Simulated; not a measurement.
An input:

```yaml
crystal:
  lattice:
    - [-1.8204265622, 1.8204265622, 1.8204265622]
    - [1.8204265622, -1.8204265622, 1.8204265622]
    - [1.8204265622, 1.8204265622, -1.8204265622]
  atoms:
    - { symbol: Nd, position: [0.0, 0.0, 0.0], spin: 3.544 }
hamiltonian:
  xc: lda
  pseudopotentials:
    kind: paw
    paw:
      Nd: "pseudopotentials/Nd.paw"
basis:
  ecutwfc: 420
  fft_grid_basis: typed
kpoints:
  mp_grid: { grid: [16, 16, 16], shift: [0, 0, 0] }
magnetization:
  spin_polarized: true
scf:
  occupations: { method: fermi_dirac, width: 0.05 }
```

Terminal output

```
Warning: the record states the generating functional pbe (its physics header spells it `PBE`), which answers neither for hamiltonian.xc's functional nor for the lda family's — results may be inconsistent (PPs are generated against a specific XC)
Warning: where this run starts from atoms, the 4f shell of Nd (site 0, from 0) starts with a moment of 3.13 μB, by Hund's first rule and in the place of the 3.54 μB that the deck gives it, the electrons of either spin spread evenly over its orbitals. The first iterations hold it so, then one of them chooses the order of the orbitals in the run's own bands; that SCF has its whole band count from the start. To start from spheres of the given moment, with no order chosen, type scf.initial_density.shell_occupations: []
band count auto-derived: 16 (N_el = 14.0; filled up to band 7; 13 by the electrons, moments and atoms)
Engine: dft, x86_64-unknown-linux-gnu
Pseudopotentials: kind: paw
Pseudopotential: Nd, paw, valence charge 14, recommended cutoff 420 eV (normal) 
Functional definition: SPW92
  exchange = slater_x
  correlation = pw_c
Crystal: 1 atoms, lattice volume = 24.131 Å³
Basis set: ecut = 420 eV, 459 PW (Γ)
Bands: 16, of which v1, the nominal top of the filled ones, is band 7 counted from 1 (6 counted from 0)
Symmetry: 48 space group operations
Space group: Im-3m (ITA 229), of the structure as read, at distance tolerance 2.9e-5 Å
Magnetic group: BNS 229.140 (UNI 1642), of the structure as read, at distance tolerance 2.9e-5 Å
k-points: 145 of 4096
Non-local potential: Nd, projectors of the file, l = 0: 3, l = 1: 2, l = 2: 2, l = 3: 3
PAW form: soft (Blöchl's): semilocal exchange-correlation on the pseudo side does not see the compensation charge
PAW frozen core: Nd, regenerated for the run's functional, and the local potential with it (the file was generated under x = pbe(κ = 0.804, μ = 0.2195149727645171), c = pbe(β = 0.06672455060314922))
PAW one-centre angular grid: Nd, 590 points (default); XC on 64 Gauss nodes
Initial density: superposition of atomic densities (chi_scale 0.1, normalization cell)
Initial wavefunctions: pseudopotential atomic-orbital guess
Functional: x = slater, c = lda
SCF iter   1: F=—  HF=-7143.520466 eV  |F-HF|=—  |Δ(HF+E_count)|=         —  Δρ=5.72e-2 (↑5.41e-2 ↓5.72e-2)  dr2=4.99e-1  dr2_m=5.75e-1  M=3.335 μB ∫|m|=3.335 μB  β_m=0.30  ethr=3.10e-3  ⟨swp⟩=5.8  Hψ=21365  notcnv=0
spin=Collinear: Kerker preconditioning applied to the charge; magnetization (m = ρ↑ − ρ↓) channel mixes plain (no charge-response kernel on spin).
SCF iter   2: F=—  HF=-7143.629182 eV  |F-HF|=—  |Δ(HF+E_count)|=   1.09e-1  Δρ=4.20e-2 (↑3.80e-2 ↓4.20e-2)  dr2=1.56e-1  dr2_m=3.22e-1  M=3.446 μB ∫|m|=3.446 μB  β_m=0.54  ethr=3.10e-3  ⟨swp⟩=2.0  Hψ=8728  notcnv=0  defer=271
SCF iter   3: F=—  HF=-7143.976763 eV  |F-HF|=—  |Δ(HF+E_count)|=   3.48e-1  Δρ=1.25e-2 (↑1.25e-2 ↓1.09e-2)  dr2=1.65e-3  dr2_m=2.96e-2  M=3.669 μB ∫|m|=3.669 μB  β_m=0.71  ethr=1.11e-3  ⟨swp⟩=3.0  Hψ=8709  notcnv=0  defer=271
SCF iter   4: F=—  HF=-7144.015934 eV  |F-HF|=—  |Δ(HF+E_count)|=         —  Δρ=1.35e-2 (↑1.35e-2 ↓3.60e-3)  dr2=1.71e-2  dr2_m=1.27e-2  M=3.843 μB ∫|m|=3.843 μB  β_m=0.71  ethr=1.18e-5  ⟨swp⟩=2.2  Hψ=10137  notcnv=0  defer=271
Mixer restart at iter 4: flushing history
iteration 4: the lowest order of the open f orbitals that was found in this iteration's bands is taken; no other order was found there
SCF iter   5: F=—  HF=-7143.901294 eV  |F-HF|=—  |Δ(HF+E_count)|=         —  Δρ=7.89e-2 (↑7.89e-2 ↓8.90e-3)  dr2=1.29e0  dr2_m=3.45e-1  M=4.210 μB ∫|m|=4.210 μB  β_m=0.71  ethr=1.18e-5  ⟨swp⟩=2.9  Hψ=9904  notcnv=0  defer=271
Mixer restart at iter 5: flushing history
SCF iter   6: F=—  HF=-7143.778158 eV  |F-HF|=—  |Δ(HF+E_count)|=         —  Δρ=4.27e-2 (↑4.27e-2 ↓7.83e-3)  dr2=3.06e-1  dr2_m=1.24e-1  M=3.960 μB ∫|m|=3.960 μB  β_m=0.71  ethr=1.18e-5  ⟨swp⟩=4.5  Hψ=16913  notcnv=0  defer=269
Mixer restart at iter 6: flushing history
SCF iter   7: F=—  HF=-7143.795393 eV  |F-HF|=—  |Δ(HF+E_count)|=   1.72e-2  Δρ=9.18e-3 (↑9.18e-3 ↓2.28e-3)  dr2=2.14e-2  dr2_m=4.84e-3  M=4.014 μB ∫|m|=4.014 μB  β_m=0.63  ethr=1.18e-5  ⟨swp⟩=4.1  Hψ=17433  notcnv=0  defer=266
SCF iter   8: F=—  HF=-7143.749705 eV  |F-HF|=—  |Δ(HF+E_count)|=   4.57e-2  Δρ=6.87e-3 (↑6.87e-3 ↓8.35e-4)  dr2=8.14e-3  dr2_m=2.74e-3  M=3.977 μB ∫|m|=3.977 μB  β_m=0.81  ethr=1.18e-5  ⟨swp⟩=3.1  Hψ=12730  notcnv=0  defer=264
SCF iter   9: F=—  HF=-7143.797053 eV  |F-HF|=—  |Δ(HF+E_count)|=   4.73e-2  Δρ=4.30e-3 (↑4.30e-3 ↓8.09e-4)  dr2=5.72e-3  dr2_m=7.46e-4  M=3.941 μB ∫|m|=3.941 μB  β_m=0.91  ethr=1.18e-5  ⟨swp⟩=3.1  Hψ=10407  notcnv=0  defer=264
SCF iter  10: F=—  HF=-7143.800710 eV  |F-HF|=—  |Δ(HF+E_count)|=   3.66e-3  Δρ=9.56e-4 (↑9.56e-4 ↓1.99e-4)  dr2=2.31e-4  dr2_m=4.80e-5  M=3.940 μB ∫|m|=3.940 μB  β_m=0.95  ethr=1.18e-5  ⟨swp⟩=2.0  Hψ=10048  notcnv=0  defer=264
SCF iter  11: F=—  HF=-7143.801386 eV  |F-HF|=—  |Δ(HF+E_count)|=   6.75e-4  Δρ=4.40e-4 (↑4.40e-4 ↓5.46e-5)  dr2=4.25e-5  dr2_m=1.11e-5  M=3.937 μB ∫|m|=3.937 μB  β_m=0.97  ethr=1.65e-6  ⟨swp⟩=2.0  Hψ=8534  notcnv=0  defer=264
SCF iter  12: F=—  HF=-7143.801466 eV  |F-HF|=—  |Δ(HF+E_count)|=   7.99e-5  Δρ=4.26e-5 (↑4.26e-5 ↓7.38e-6)  dr2=3.65e-7  dr2_m=9.44e-8  M=3.935 μB ∫|m|=3.935 μB  β_m=0.99  ethr=3.03e-7  ⟨swp⟩=2.0  Hψ=8446  notcnv=0  defer=264
SCF iter  13: F=—  HF=-7143.801467 eV  |F-HF|=—  |Δ(HF+E_count)|=   8.33e-7  Δρ=6.72e-6 (↑6.72e-6 ↓1.79e-6)  dr2=8.02e-9  dr2_m=2.15e-9  M=3.935 μB ∫|m|=3.935 μB  β_m=0.99  ethr=2.61e-9  ⟨swp⟩=2.1  Hψ=7199  notcnv=0  defer=264
SCF iter  14: F=-7143.801467 eV  HF=-7143.801467 eV  |F-HF|=6.96e-9  |Δ(HF+E_count)|=   4.25e-8  Δρ=5.94e-6 (↑5.94e-6 ↓6.10e-7)  dr2=7.20e-9  dr2_m=1.95e-9  M=3.935 μB ∫|m|=3.935 μB  ethr=5.73e-11  ⟨swp⟩=4.1  Hψ=17699  notcnv=0
SCF 1 converged in 14 iterations: F = -7143.801467 eV  dr2 = 7.20e-9
SCF converged after 14 iterations
Magnetization: 3.9354 μB (8.9677 up, 5.0323 down)
Absolute magnetization: 3.9354 μB (∫|ρ↑−ρ↓|, with the PAW one-centre terms)
Spin contamination: 0.0129 ħ² per cell (⟨S²⟩ above its minimum at these occupations)
Per-site moments (μB) at R_I (Å): [(3.5629483527702503, 1.3006419100860676)]
Free energy (F): -7143.801467 eV
Harris-Foulkes:  -7143.801467 eV  (|F-HF|=6.96e-9)
Internal energy: -7143.756480 eV  (E = F + TS)
E sigma→0 (E₀):  -7143.778973 eV
Entropy (-TS):   -0.044987 eV (-44.987 meV/atom)
Fermi energy:    17.284618 eV
--- Per-component energies (eV) ---
  E_band       = 58.947815
  E_kinetic    = 368.037825
  E_local      = -537.035031  (includes V_loc(G=0)·N_el)
  E_nonlocal   = 52.684232
  E_hartree    = 226.137876
  E_xc         = -225.388275
  E_vxc        = -245.650726  (∫ρ·V_xc dr)
  E_paw        = -5618.367034  (= ΣΔE_a)
  E_vpaw       = -31.366641  (= ΣTr[D̂ρ^β])
  E_aug_tail   = 0.000000  (compensation charges beyond the density's cutoff)
  E_ewald      = -1410.537484
  E_core_change = 0.711410  (= ΣΔE_core)
  E_smearing   = -0.044987  (= −TS)
  E_closure    = 0.000000  (closes the sum)
  Σ components = -7143.801467   (vs F -7143.801467, Δ=0.00e0)
--- Band table (eV; the first three rows and the last of 290) ---
  k-point 0 ↑: bands = ["-20.2458", "0.2065", "0.2065", "0.2065", "13.6646", "16.8044", "16.8044", "16.8044", "17.5061", "17.5061", "17.5061", "17.6836", "19.0576", "19.0576", "19.0576", "22.2957"]
  k-point 1 ↑: bands = ["-20.2261", "0.0678", "0.1682", "0.2040", "13.8676", "16.7746", "16.8007", "16.8075", "17.4715", "17.4756", "17.4955", "17.6251", "18.9677", "19.1000", "19.3381", "22.1128"]
  k-point 2 ↑: bands = ["-20.1693", "-0.3104", "0.0610", "0.1968", "14.4009", "16.7003", "16.7890", "16.8159", "17.3659", "17.3935", "17.4699", "17.5809", "18.7283", "19.1780", "20.0557", "21.7977"]
  k-point 144 ↓: bands = ["-17.7291", "-0.4752", "-0.4752", "-0.4752", "14.8612", "14.8612", "19.1069", "19.2677", "19.2677", "19.2677", "19.7387", "19.7387", "19.7387", "27.1523", "27.1523", "27.1523"]
```

Command:

```sh
dft run input.yaml --threads 4 --pin off --max-ram 8192MiB --backend cpu --events-out ev --progress --plain --runs-dir out
```

On 4 threads of Intel(R) Xeon(R) Processor @ 2.50GHz (Skylake/Cascade Lake) (shared host) this took about 28 s of wall time and 76 s of CPU time, with 0.41 GiB at the peak.

The f occupation was not exhaustively searched.
